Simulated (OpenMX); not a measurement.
Runs of OpenMX 3.8.5 on AgAu. Symmetry: P4/mmm, No. 123, tetragonal system. The conventional cell has a = 3.016 Å, b = 3.016 Å, c = 4.237 Å, α = 90.00°, β = 90.00°, γ = 90.00°. Ag (site symmetry 4/mmm) is surrounded by 8 Au at 3.01 Å and 4 Ag at 3.02 Å. Au (site symmetry 4/mmm) has 8 Ag at 3.01 Å and 4 Au at 3.02 Å as nearest neighbours. The cell was built by a generator and needn't be a form met in nature.

```tsv
cell	gap on the mesh (eV)	pressure (GPa)
P4/mmm, 19.27 Å³/atom	none	(b)
P4/mmm, 20.88 Å³/atom	none	(a)
P4/mmm, 18.47 Å³/atom	none	-2.1
P4/mmm, 21.68 Å³/atom	none	-12.0
P4/mmm, 20.08 Å³/atom	none	-8.7
```

Alike in all rows: task single point; level PBE; potentials or basis OpenMX 2013 PBE set, Ag7.0-s3p2d2, Au7.0-s3p2d2f1, grid cutoff 400 Ry; no spin polarisation; k mesh 7 × 7 × 5; smearing fermi-dirac 0.05 eV.

Problem. Estimate the missing entries.

Solution. (a) -10.8; (b) -6.0.

Caveats: the basis of atomic orbitals isn't converged, which shifts pressures, moduli and gaps.

A k mesh can miss the band edges, and the runs leave out spin-orbit coupling on Ag, Au.

A gap of «none» marks a metal or a gap under the smearing width.

Timing: 5 timed runs behind this (PBE single point; inputs of 2 atoms) needed 4.4 to 5.9 min of wall time each (median 4.7 min), on one thread of Intel Xeon Platinum 8259CL (Skylake/Cascade Lake). Launch command: `openmx AgAu.dat -nt 1 > AgAu.std`. The hosts were shared, so the times are rough.
